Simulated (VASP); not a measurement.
## FeO (Wuestite): hyperfine terms and field gradients

Wanted: contact terms and field gradients at the nuclei of FeO (Wuestite). The start is a cell from a database of measured crystal structures.

Calculated with VASP 6.6.1; PBE, DFT+U (Fe d 3 eV), spin-polarised from a ferromagnetic start; plane waves and PAW (Fe, O).

## Step 1: The structure

It takes space group R-3m (No. 166, trigonal). The conventional cell has a = 3.038 Å, b = 3.038 Å, c = 7.559 Å, α = 90.00°, β = 90.00°, γ = 120.00°. Nearest to Fe lie 6 O at 2.16 Å. O has 6 Fe at 2.16 Å nearest. Farther neighbours and most contacts between anions are not listed.

## Step 2: Local probes at PBE

Field gradients probe the charge near the nuclei, so LASPH is on and the cutoff is at least 1.4 times the default of the data sets; this run is at PBE. LHYPERFINE adds the spin density at the nuclei, with NGYROMAG = 1 for all, so that values scale to any isotope.

INCAR

```
SYSTEM = FeO
PREC = Accurate
ENCUT = 560
EDIFF = 1E-07
NELM = 100
ISMEAR = -1
SIGMA = 0.05
LREAL = .FALSE.
ALGO = Normal
GGA = PE
NBANDS = 26
ISPIN = 2
MAGMOM = 3 3 0 0
LDAU = .TRUE.
LDAUTYPE = 2
LDAUL = 2 -1
LDAUU = 3 0
LDAUJ = 0 0
LDAUPRINT = 1
LASPH = .TRUE.
LMAXMIX = 4
LORBIT = 11
LWAVE = .FALSE.
LCHARG = .FALSE.
KPAR = 4
LEFG = .TRUE.
ICORELEVEL = 1
LHYPERFINE = .TRUE.
NGYROMAG = 1 1
```

POSCAR

```
FeO
1.0
    3.0376418046      1.7537833136      5.0391545692
   -1.5188209023      0.8768916568      2.5195772846
    0.0000000000     -1.7537833136      2.5195772846
Fe O
2 2
Direct
    0.0000000000      0.0000000000      0.0000000000
    0.5000000000      0.0000000000      0.0000000000
    0.2500000000      0.5000000000      0.5000000000
    0.7500000000      0.5000000000      0.5000000000
```

KPOINTS

```
Automatic mesh
0
Gamma
6 12 12
0 0 0
```

The projector-augmented-wave data sets are Fe and O (PBE family, release 64).

Run with:

```console
mpirun -np 4 vasp_std
```

The program printed:

```text
[banner, memory and clock lines left out]
running    4 mpi-ranks, on    1 nodes
 distrk:  each k-point on    1 cores,    4 groups
 distr:  one band on    1 cores,    1 groups

 POSCAR found type information on POSCAR FeO
 POSCAR found :  2 types and       4 ions
 LDA part: xc-table for (Slater+PW92), standard interpolation
|                                                                             |
|           W    W    AA    RRRRR   N    N  II  N    N   GGGG   !!!           |
|           W    W   A  A   R    R  NN   N  II  NN   N  G    G  !!!           |
|           W    W  A    A  R    R  N N  N  II  N N  N  G       !!!           |
|           W WW W  AAAAAA  RRRRR   N  N N  II  N  N N  G  GGG   !            |
|           WW  WW  A    A  R   R   N   NN  II  N   NN  G    G                |
|           W    W  A    A  R    R  N    N  II  N    N   GGGG   !!!           |
|                                                                             |
|     Your reciprocal lattice and k-lattice belong to different lattice       |
|     classes:                                                                |
|                                                                             |
|        The reciprocal lattice is base-centered monoclinic,                  |
|        whereas your k-lattice is rhombohedral (trigonal).                   |
|                                                                             |
|     Results are often still useful ...                                      |
|                                                                             |

 POSCAR, INCAR and KPOINTS ok, starting setup
 FFT: planning ... GRIDC
 FFT: planning ... GRID_SOFT
 FFT: planning ... GRID
 WAVECAR not read
 entering main loop
       N       E                     dE             d eps       ncg     rms          rms(c)
DAV:   1     0.246225065372E+03    0.24623E+03   -0.14026E+04 26120   0.139E+03
DAV:   2    -0.334090224406E+01   -0.24957E+03   -0.22282E+03 25850   0.313E+02
DAV:   3    -0.303529939743E+02   -0.27012E+02   -0.25880E+02 28996   0.119E+02
DAV:   4    -0.309509323471E+02   -0.59794E+00   -0.59528E+00 28084   0.183E+01
DAV:   5    -0.309586984641E+02   -0.77661E-02   -0.77641E-02 27740   0.202E+00    0.259E+01
DAV:   6    -0.271155233876E+02    0.38432E+01   -0.27940E+01 32590   0.798E+01    0.313E+01
DAV:   7    -0.269465808640E+02    0.16894E+00   -0.34277E+00 34314   0.310E+01    0.152E+01
DAV:   8    -0.268774167869E+02    0.69164E-01   -0.51994E-01 37436   0.788E+00    0.917E+00
DAV:   9    -0.268476529606E+02    0.29764E-01   -0.60856E-02 27118   0.210E+00    0.139E+00
DAV:  10    -0.268543752402E+02   -0.67223E-02   -0.21457E-02 33752   0.968E-01    0.348E-01
DAV:  11    -0.268597946904E+02   -0.54195E-02   -0.25439E-02 37750   0.690E-01    0.420E-01
DAV:  12    -0.268525328668E+02    0.72618E-02   -0.43780E-02 35852   0.821E-01    0.266E-01
DAV:  13    -0.268503994943E+02    0.21334E-02   -0.63285E-02 37600   0.831E-01    0.904E-02
DAV:  14    -0.268512193414E+02   -0.81985E-03   -0.13221E-03 26270   0.290E-01    0.430E-02
DAV:  15    -0.268512471046E+02   -0.27763E-04   -0.12039E-03 34740   0.119E-01    0.228E-02
DAV:  16    -0.268512441508E+02    0.29538E-05   -0.45153E-05 29834   0.467E-02    0.160E-02
DAV:  17    -0.268512400160E+02    0.41348E-05   -0.93479E-05 36038   0.342E-02    0.142E-02
DAV:  18    -0.268512347436E+02    0.52724E-05   -0.59477E-05 34724   0.284E-02    0.740E-03
DAV:  19    -0.268512334417E+02    0.13019E-05   -0.24593E-05 35008   0.175E-02    0.276E-03
DAV:  20    -0.268512337404E+02   -0.29874E-06   -0.38169E-06 29700   0.783E-03    0.147E-03
DAV:  21    -0.268512337512E+02   -0.10819E-07   -0.38748E-07 16968   0.405E-03
ion   1
     0.0000000     0.0007614    -0.0005543    -0.4887360    -0.0009602     0.0004396
     0.0000445     0.0007614    -0.0005543    -0.4887360    -0.0009602     0.0004396
     0.0000605     0.0007614    -0.0005543    -0.4887360    -0.0009602     0.0004396
     0.0000823     0.0007614    -0.0005543    -0.4887360    -0.0009602     0.0004396
     0.0001120     0.0007614    -0.0005543    -0.4887360    -0.0009602     0.0004396

     0.0000000     0.0036754    -0.0027314    -1.2619126    -0.0047310     0.0021220
     0.0000445     0.0036754    -0.0027314    -1.2619409    -0.0047310     0.0021220
     0.0000605     0.0036754    -0.0027314    -1.2619579    -0.0047310     0.0021220
     0.0000823     0.0036754    -0.0027314    -1.2619862    -0.0047310     0.0021220
     0.0001120     0.0036754    -0.0027314    -1.2620328    -0.0047310     0.0021220

ion   2
     0.0000000     0.0007614    -0.0005543    -0.4887360    -0.0009602     0.0004396
     0.0000445     0.0007614    -0.0005543    -0.4887360    -0.0009602     0.0004396
     0.0000605     0.0007614    -0.0005543    -0.4887360    -0.0009602     0.0004396
     0.0000823     0.0007614    -0.0005543    -0.4887360    -0.0009602     0.0004396
     0.0001120     0.0007614    -0.0005543    -0.4887360    -0.0009602     0.0004396

     0.0000000     0.0036754    -0.0027314    -1.2619126    -0.0047310     0.0021220
     0.0000445     0.0036754    -0.0027314    -1.2619409    -0.0047310     0.0021220
     0.0000605     0.0036754    -0.0027314    -1.2619579    -0.0047310     0.0021220
     0.0000823     0.0036754    -0.0027314    -1.2619862    -0.0047310     0.0021220
     0.0001120     0.0036754    -0.0027314    -1.2620328    -0.0047310     0.0021220

ion   3
     0.0000000     0.0000707    -0.0000773    -0.8491958    -0.0001340     0.0000408
     0.0000293     0.0000707    -0.0000773    -0.8491958    -0.0001340     0.0000408
     0.0000403     0.0000707    -0.0000773    -0.8491958    -0.0001340     0.0000408
     0.0000555     0.0000707    -0.0000773    -0.8491958    -0.0001340     0.0000408
     0.0000765     0.0000707    -0.0000773    -0.8491958    -0.0001340     0.0000408

     0.0000000     0.0002078    -0.0002298    -2.5529123    -0.0003980     0.0001200
     0.0000293     0.0002078    -0.0002298    -2.5529117    -0.0003980     0.0001200
     0.0000403     0.0002078    -0.0002298    -2.5529113    -0.0003980     0.0001200
     0.0000555     0.0002078    -0.0002298    -2.5529105    -0.0003980     0.0001200
     0.0000765     0.0002078    -0.0002298    -2.5529093    -0.0003980     0.0001200

ion   4
     0.0000000     0.0000707    -0.0000773    -0.8491958    -0.0001340     0.0000408
     0.0000293     0.0000707    -0.0000773    -0.8491958    -0.0001340     0.0000408
     0.0000403     0.0000707    -0.0000773    -0.8491958    -0.0001340     0.0000408
     0.0000555     0.0000707    -0.0000773    -0.8491958    -0.0001340     0.0000408
     0.0000765     0.0000707    -0.0000773    -0.8491958    -0.0001340     0.0000408

     0.0000000     0.0002078    -0.0002298    -2.5529123    -0.0003980     0.0001200
     0.0000293     0.0002078    -0.0002298    -2.5529117    -0.0003980     0.0001200
     0.0000403     0.0002078    -0.0002298    -2.5529113    -0.0003980     0.0001200
     0.0000555     0.0002078    -0.0002298    -2.5529105    -0.0003980     0.0001200
     0.0000765     0.0002078    -0.0002298    -2.5529093    -0.0003980     0.0001200

   1 F= -.26851234E+02 E0= -.26840417E+02  d E =-.216330E-01  mag=     8.0024
```

It took 4.3 min on 4 MPI ranks of AMD EPYC 7R43, shared host; peak memory 1.8 GiB; 17 min of CPU time.

Lines that name or quote the potential files are left out of all logs, and their timing lines are given in words.

OUTCAR, selected parts (step 2):

```text
ion  position               nearest neighbor table
   1  0.000  0.000  0.000-   4 2.16   4 2.16   3 2.16   3 2.16   4 2.16   3 2.16   2 3.04   2 3.04
                             2 3.04   2 3.04   2 3.07   2 3.07
   2  0.500  0.000  0.000-   3 2.16   3 2.16   4 2.16   4 2.16   4 2.16   3 2.16   1 3.04   1 3.04
                             1 3.04   1 3.04   1 3.07   1 3.07
   3  0.250  0.500  0.500-   1 2.16   1 2.16   2 2.16   2 2.16   2 2.16   1 2.16
   4  0.750  0.500  0.500-   2 2.16   2 2.16   1 2.16   1 2.16   2 2.16   1 2.16

  LATTYP: Found a base centered monoclinic cell.
 ALAT       =     5.3356194283
 B/A-ratio  =     0.5693138061
 C/A-ratio  =     0.9860804376
 COS(beta)  =    -0.3286934792

 Subroutine GETGRP returns: Found  4 space group operations
 (whereof  4 operations were pure point group operations)

The static configuration has the point symmetry C_2h.

 Found    242 irreducible k-points:

   k-points           NKPTS =    242   k-points in BZ     NKDIM =    242   number of bands    NBANDS=     26

   dimension x,y,z NGX =    48 NGY =   24 NGZ =   24
   dimension x,y,z NGXF=    96 NGYF=   48 NGZF=   48

   ENCUT  =  560.0 eV  41.16 Ry    6.42 a.u.  11.85  5.92  5.92*2*pi/ulx,y,z

   NELECT =      28.0000    total number of electrons

 k-points in reciprocal lattice and weights: Automatic mesh
   0.00000000  0.00000000  0.00000000       0.001
   0.16666667 -0.00000000  0.00000000       0.002
   0.33333333  0.00000000  0.00000000       0.002
   0.50000000  0.00000000  0.00000000       0.001
  -0.00000000  0.08333333 -0.00000000       0.005
   0.16666667  0.08333333  0.00000000       0.005
   0.33333333  0.08333333  0.00000000       0.005
   0.50000000  0.08333333  0.00000000       0.005
  -0.33333333  0.08333333 -0.00000000       0.005
[...]
0.33333333  0.50000000  0.50000000       0.002
   0.50000000  0.50000000  0.50000000       0.001

atom =   1  type =  1  l = 2

 onsite density matrix

spin component  1

  0.9779 -0.0000  0.0000 -0.0211 -0.0000
 -0.0000  0.9937  0.0000 -0.0000 -0.0211
  0.0000  0.0000  0.9635  0.0000  0.0000
 -0.0211 -0.0000  0.0000  0.9937 -0.0000
 -0.0000 -0.0211  0.0000 -0.0000  0.9779

spin component  2

  0.2548 -0.0000 -0.0000  0.0912  0.0000
 -0.0000  0.1803 -0.0000 -0.0000  0.0912
 -0.0000 -0.0000  0.3170 -0.0000 -0.0000
  0.0912 -0.0000 -0.0000  0.1803 -0.0000
  0.0000  0.0912 -0.0000 -0.0000  0.2548

 occupancies and eigenvectors

  o =  0.1190  v =  0.0000  0.0000  0.0000  0.0000  0.0000 -0.4830  0.4150  0.0000  0.7188 -0.2789      0.0000  0.0000  0.0000  0.0000  0.0000  0.0000  0.0000  0.0000  0.0000  0.0000
  o =  0.1190  v =  0.0000  0.0000  0.0000  0.0000  0.0000  0.2789  0.7188  0.0000 -0.4150 -0.4831      0.0000  0.0000  0.0000  0.0000  0.0000  0.0000  0.0000  0.0000  0.0000  0.0000
  o =  0.3160  v =  0.0000  0.0000  0.0000  0.0000  0.0000  0.7186  0.2788  0.0238  0.4829  0.4149      0.0000  0.0000  0.0000  0.0000  0.0000  0.0000  0.0000  0.0000  0.0000  0.0000
  o =  0.3160  v =  0.0000  0.0000  0.0000  0.0000  0.0000  0.4150 -0.4831 -0.0000  0.2789 -0.7188      0.0000  0.0000  0.0000  0.0000  0.0000  0.0000  0.0000  0.0000  0.0000  0.0000
  o =  0.3170  v =  0.0000  0.0000  0.0000  0.0000  0.0000  0.0171  0.0066 -0.9997  0.0115  0.0099      0.0000  0.0000  0.0000  0.0000  0.0000  0.0000  0.0000  0.0000  0.0000  0.0000
  o =  0.9633  v =  0.7119  0.2846 -0.0190  0.4929  0.4110  0.0000  0.0000  0.0000  0.0000  0.0000      0.0000  0.0000  0.0000  0.0000  0.0000  0.0000  0.0000  0.0000  0.0000  0.0000
  o =  0.9633  v = -0.4111  0.4930 -0.0000 -0.2846  0.7120  0.0000  0.0000  0.0000  0.0000  0.0000      0.0000  0.0000  0.0000  0.0000  0.0000  0.0000  0.0000  0.0000  0.0000  0.0000
  o =  0.9635  v =  0.0135  0.0054  0.9998  0.0094  0.0078  0.0000  0.0000  0.0000  0.0000  0.0000      0.0000  0.0000  0.0000  0.0000  0.0000  0.0000  0.0000  0.0000  0.0000  0.0000
  o =  1.0083  v =  0.2846  0.7120 -0.0000 -0.4111 -0.4930  0.0000  0.0000  0.0000  0.0000  0.0000      0.0000  0.0000  0.0000  0.0000  0.0000  0.0000  0.0000  0.0000  0.0000  0.0000
  o =  1.0083  v = -0.4929  0.4111  0.0000  0.7120 -0.2846  0.0000  0.0000  0.0000  0.0000  0.0000      0.0000  0.0000  0.0000  0.0000  0.0000  0.0000  0.0000  0.0000  0.0000  0.0000

atom =   2  type =  1  l = 2

 onsite density matrix

spin component  1

spin component  2

 occupancies and eigenvectors

 the core state eigenenergies are
   1-  1s  -6986.7329  2s   -807.6776  2p   -686.4293  3s    -81.9480  3p    -48.0305

   2-  1s  -6986.7329  2s   -807.6776  2p   -686.4293  3s    -81.9480  3p    -48.0305

   3-  1s   -500.7028
   4-  1s   -500.7028

 E-fermi :   6.5153

 spin component 1
 k-point     1 :       0.0000    0.0000    0.0000
  band No.  band energies     occupation
    ...
     15       2.5841      1.00000
     16       2.5841      1.00000
     17       5.0228      1.00000
     18       5.0454      1.00000
     19       6.2682      0.99292
     20      10.2420      0.00000
     21      14.6445      0.00000
     22      18.4766      0.00000
     23      18.6829      0.00000
     24      21.6684      0.00000
    ...

 k-point     2 :       0.1667   -0.0000    0.0000
  band No.  band energies     occupation
    ...
     14       2.3596      1.00000
     15       2.8143      1.00000
     16       2.8821      1.00000
     17       4.9064      1.00000
     18       4.9242      1.00000
     19       6.7825      0.00476
     20      10.1685      0.00000
     21      14.7802      0.00000
     22      18.7193      0.00000
     23      18.9268      0.00000
    ...

 k-point     3 :       0.3333    0.0000    0.0000
  band No.  band energies     occupation
    ...
     14       2.1796      1.00000
     15       3.4325      1.00000
     16       3.4723      1.00000
     17       4.5750      1.00000
     18       4.5794      1.00000
     19       7.8556      0.00000
     20       9.7852      0.00000
     21      15.3541      0.00000
     22      18.1394      0.00000
     23      19.4034      0.00000
    ...

 k-point     4 :       0.5000    0.0000    0.0000
  band No.  band energies     occupation
    ...
     14       2.0086      1.00000
     15       4.0591      1.00000
     16       4.0591      1.00000
     17       4.0745      1.00000
     18       4.0745      1.00000
     19       8.9593      0.00000
     20       8.9593      0.00000
     21      16.5164      0.00000
     22      16.5164      0.00000
     23      20.3912      0.00000
    ...

 k-point     5 :      -0.0000    0.0833   -0.0000
  band No.  band energies     occupation
    ...
     14       2.4035      1.00000
     15       2.8143      1.00000
     16       2.8821      1.00000
     17       4.7578      1.00000
     18       4.8695      1.00000
     19       6.7825      0.00476
     20      10.6356      0.00000
     21      14.5911      0.00000
     22      17.9972      0.00000
     23      18.7144      0.00000
    ...

 k-point     6 :       0.1667    0.0833    0.0000
  band No.  band energies     occupation
    ...
     14       2.5909      1.00000
     15       2.6610      1.00000
     16       2.7230      1.00000
     17       4.5637      1.00000
     18       5.0076      1.00000
     19       6.9696      0.00011
     20      10.6021      0.00000
     21      14.6369      0.00000
     22      18.0410      0.00000
     23      18.7981      0.00000
    ...

  Total       -0.2062728     -0.2061073     -0.5380832     -0.0001433     -0.0000334     -0.0000578
  in kB       -8.2071246     -8.2005395    -21.4091099     -0.0057028     -0.0013303     -0.0022983
  external PRESSURE =     -12.6055913 kB  Pullay stress =       0.0000000 kB

  energy-cutoff  :      560.00
  volume of cell :       40.27
      direct lattice vectors                 reciprocal lattice vectors
     3.037641805  1.753783314  5.039154569     0.164601369  0.095032645  0.066148662
    -1.518820902  0.876891657  2.519577285    -0.329202738  0.190065290  0.132297324
     0.000000000 -1.753783314  2.519577285     0.000000000 -0.380130579  0.132297324

 POSITION                                       TOTAL-FORCE (eV/Angst)
 -----------------------------------------------------------------------------------
      0.00000      0.00000      0.00000        -0.000000      0.000000      0.000000
      1.51882      0.87689      2.51958         0.000000     -0.000000      0.000000
      0.00000      0.00000      3.77937        -0.000000     -0.000000     -0.000000
      1.51882      0.87689      6.29894         0.000000     -0.000000     -0.000000
 -----------------------------------------------------------------------------------
    total drift:                               -0.000000     -0.000000      0.000000

  FREE ENERGIE OF THE ION-ELECTRON SYSTEM (eV)
  ---------------------------------------------------
  free  energy   TOTEN  =       -26.8512337512 eV

  energy  without entropy=      -26.8296007367  energy(sigma->0) =      -26.84041724

 Electric field gradients after diagonalization (V/A^2)
 (convention: |V_zz| > |V_xx| > |V_yy|)
----------------------------------------------------------------------
 ion       V_xx      V_yy      V_zz     asymmetry (V_yy - V_xx)/ V_zz
----------------------------------------------------------------------
   1      -0.755    -0.745     1.500       0.006
   2      -0.755    -0.745     1.500       0.006
   3      -1.622    -1.622     3.244       0.000
   4      -1.622    -1.622     3.244       0.000
----------------------------------------------------------------------

 Fermi contact (isotropic) hyperfine coupling parameter (MHz)
 -------------------------------------------------------------
  ion      A_pw      A_1PS     A_1AE     A_1c      A_tot
 -------------------------------------------------------------
   1      11.254    11.253     6.328   -11.278     6.329
   2      11.254    11.253     6.328   -11.278     6.329
   3       0.892     0.891     5.299    -0.729     5.300
   4       0.892     0.891     5.299    -0.729     5.300
 -------------------------------------------------------------

 Total hyperfine coupling parameters after diagonalization (MHz)
 (convention: |A_zz| > |A_xx| > |A_yy|)
 ----------------------------------------------------------------------
  ion      A_xx      A_yy      A_zz     asymmetry (A_yy - A_xx)/ A_zz
 ----------------------------------------------------------------------
   1       6.295     6.295     6.398      -0.000
   2       6.295     6.295     6.398      -0.000
   3       5.299     5.299     5.302      -0.000
   4       5.299     5.299     5.302      -0.000
 ---------------------------------------------------------------------

 total charge
# of ion       s       p       d       tot
------------------------------------------
    1        0.290   0.361   6.072   6.723
    2        0.290   0.361   6.072   6.723
    3        1.551   3.453   0.000   5.004
    4        1.551   3.453   0.000   5.004
--------------------------------------------------
tot          3.683   7.627  12.144  23.453

 magnetization (x)
# of ion       s       p       d       tot
------------------------------------------
    1        0.026   0.020   3.717   3.763
    2        0.026   0.020   3.717   3.763
    3        0.024   0.206   0.000   0.230
    4        0.024   0.206   0.000   0.230
--------------------------------------------------
tot          0.100   0.452   7.433   7.985

[... 6 further parts left out ...]
```

The magnetic state follows from one typed start and may not be the lowest. These are scalar-relativistic Kohn-Sham levels of the ground state, with no core hole, so they are not binding energies.

Numbers from this step:

```yaml
free_energy_toten: -26.85 eV
energy_at_zero_smearing: -26.84 eV
fermi_energy: 6.515 eV
pressure: -1.261 GPa
moment_of_the_cell_from_the_last_line_of_the_log: 8.002 μB
```

Spin moment in the PAW sphere by atom:

| atom | spin moment in the PAW sphere (μB) |
| --- | --- |
| Fe1 | 3.76 |
| Fe2 | 3.76 |
| O3 | 0.23 |
| O4 | 0.23 |

[end of part 1 of 2]

[Lines on the potential files, build, host, timing and source positions are cut from VASP's logs without a mark.]

[Logs are printed without paths, hosts, clocks, repeated set-up lines and the standing remarks that a program may print on its own settings, such as how far it seeks lower states.]

[Hosts, paths, dates, database ids (printed as entryN), source tags and the programs' standing remarks are cut or masked in the printed files.]
